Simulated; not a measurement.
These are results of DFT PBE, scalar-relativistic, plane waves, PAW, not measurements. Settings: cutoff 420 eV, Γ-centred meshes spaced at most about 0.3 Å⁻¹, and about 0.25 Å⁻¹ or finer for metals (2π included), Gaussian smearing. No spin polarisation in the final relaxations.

These are static total energies at zero pressure.

Two forms of GeB2I3 were relaxed alike.

1.

```
CELL_PARAMETERS angstrom
3.80687 0.00000 0.00000
0.00000 3.80687 0.00000
0.00000 0.00000 12.83297
ATOMIC_POSITIONS crystal
Ge 0.50000 0.50000 0.00000
B 0.50000 0.50000 0.43749
B 0.50000 0.50000 0.56251
I 0.00000 0.00000 0.85784
I 0.00000 0.00000 0.14216
I 0.00000 0.00000 0.50000
```

2.

```
CELL_PARAMETERS angstrom
6.94943 0.00000 0.00000
-3.47472 6.01839 0.00000
0.00000 0.00000 3.81321
ATOMIC_POSITIONS crystal
Ge 0.00000 0.00000 0.50541
B 0.66667 0.33333 0.13070
B 0.33333 0.66667 0.13070
I 0.50000 0.50000 0.47561
I 0.50000 0.00000 0.47561
I 0.00000 0.50000 0.47561
```

Question: Which would you expect to be lower, and how large is the difference?

Answer: Cell 1 is lower, by 143 meV/atom. Cell 1 has space group P4/mmm (No. 123), 31.0 Å³/atom and no gap on its mesh; cell 2 has space group P6mm (No. 183), 26.6 Å³/atom and no gap. Counting I atoms around B and Ge (those within 1.25 times the shortest such distance or 1.15 times the sum of covalent radii; the shortest distance is added where it is long for a bond), cell 1 has Ge 8 from 3.3 Å, B 4 from 2.8 Å and cell 2 has Ge 6 from 3.5 Å, B 3. Cell 1 holds B–B pairs (shortest 1.60 Å); in cell 2 the shortest B–B distance is 3.81 Å. Even the lower one lies +1.12 eV/atom against the reference forms of the elements (uncorrected), so neither is stable at this level. Both come from invented guesses. A third cell relaxed alike, in R-3m, lies 0.31 eV/atom below the lower of the two.

Weakly bound directions are ill-defined at this level, which has no dispersion term (P4/mmm), and this can change margins and order among such cells. These runs have no spin–orbit coupling, which can matter for I. In P4/mmm, P6mm an odd number of electrons in the primitive cell allows no gap without spin; a larger cell or a magnetic state could open one. A magnetic state wasn't ruled out in cells without spin, among them P4/mmm, P6mm. Cells relaxed within their symmetry can be saddle points.

Timing: 3 of the runs behind this (PBE cell relaxation; inputs of 6 atoms) took 45 to 97 s of wall time each, on one thread of Arm Neoverse V2. Launch command: `dft run input.yaml --threads 1 --pin off --max-ram 2560MiB --backend cpu --events-out ev --progress --plain --runs-dir out`. The hosts were shared, and the program was a development build.
